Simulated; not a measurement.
## Rb₂TeBr₆: reading a single point

```
CELL_PARAMETERS angstrom
0.00000 5.37605 5.37605
5.37605 0.00000 5.37605
5.37605 5.37605 0.00000
ATOMIC_POSITIONS crystal
Br 0.75140 0.24860 0.24860
Br 0.24860 0.75140 0.24860
Br 0.24860 0.75140 0.75140
Br 0.75140 0.24860 0.75140
Br 0.24860 0.24860 0.75140
Br 0.75140 0.75140 0.24860
Te 0.00000 0.00000 0.00000
Rb 0.25000 0.25000 0.25000
Rb 0.75000 0.75000 0.75000
```

The numbers come from plane-wave PAW DFT: PBEsol, no spin polarisation, 420 eV, 4×4×4 Γ-centred k points, fermi-dirac occupations (width 0.1 eV). Nothing was relaxed.

What is the band gap?

The gap is 1.93 eV, indirect (the least direct gap found is 2.22 eV). A semilocal functional usually gives too small a gap.

Which orbitals make up the band edges?

Within 0.7 eV of the edges, the states project mainly on Br p (92 %) below the gap and on Te p (49 %) and Br p (41 %) above it.

Is it stable against the elements?

-1.05 eV an atom against the elements' usual phases (free molecules for gases, crystals otherwise, with no correction for O₂ or N₂), so it is bound against them; other compounds may still compete. Relaxing would lower it.

Is the cell too large or too small?

The pressure is 0.5 GPa (compression positive), so with the atoms held at these fractions the cell would first expand.

Where is the largest force?

The largest is on Br2 (and as large on other atoms): 0.28 eV/Å, components (0.00, 0.28, 0.00). It makes 180° with the line to a nearest neighbour, Te7 at 2.67 Å, pointing away from it.

Origin: a known structure type with other elements, at an estimated volume, so it need not be a known compound. Caveats: no spin-orbit coupling, which can shift this gap by tenths of an eV.

The run behind this (9 atoms in its input) took 70 s of wall time on one thread (processor not recorded). The program was a development build.
